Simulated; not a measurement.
**Structure relaxation of RbZn**

Theory: DFT PBE, scalar-relativistic, plane waves, PAW. Cutoff 420 eV, Γ-centred k mesh, Gaussian smearing, no spin polarisation in the final step.

RbZn was placed on the nickel arsenide structure type (P6_3/mmc, No. 194), with Rb in place of Ni, Zn in place of As, at a guessed volume.

```
CELL_PARAMETERS angstrom
4.34708 0.00000 0.00000
-2.17354 3.76468 0.00000
0.00000 0.00000 6.21012
ATOMIC_POSITIONS crystal
Rb 0.00000 0.00000 0.00000
Rb 0.00000 0.00000 0.50000
Zn 0.33333 0.66667 0.25000
Zn 0.66667 0.33333 0.75000
```

Cell and atoms relax at zero pressure; the relaxation can't lower the symmetry of the start. After a coarse first stage the cell is made exact in the group found at 0.06 Å.

The zero of energy is the elements' standard structures at the same level; no fitted shifts are applied.

Q: What does it relax into?

A: It keeps P6_3/mmc (No. 194), but not the shape of the type it started on. Conventional cell: a = 4.730 Å, c = 10.112 Å. Around Rb lie 6 Zn at 3.72 Å; Zn has 6 Rb at 3.72 Å.

Space group P6_3/mmc (No. 194). a = 4.730 Å, b = 4.730 Å, c = 10.112 Å, α = 90.00°, β = 90.00°, γ = 120.00°
```
atom site symmetry x y z
  Rb    2a      -3m.  0.0000  0.0000  0.0000
  Zn    2c      -6m2  0.3333  0.6667  0.2500
```

Q: What are its volume, energy, density and gap?

A: The volume per atom is 48.98 Å³ and the density is 2.56 g/cm³. The energy over the elements is 0.32 eV/atom and the gap on the 12×12×6 mesh is 0 eV (a metal).

The final run used a 12×12×6 mesh on its 4-atom cell and 0.10 eV smearing. For metals, differences of a few meV/atom aren't resolved. A structure relaxed within its symmetry needn't be a true minimum.

Cost: 3 runs of about 3.5 core-minutes in all, on Intel Xeon Platinum 8488C (Sapphire Rapids) (shared hosts).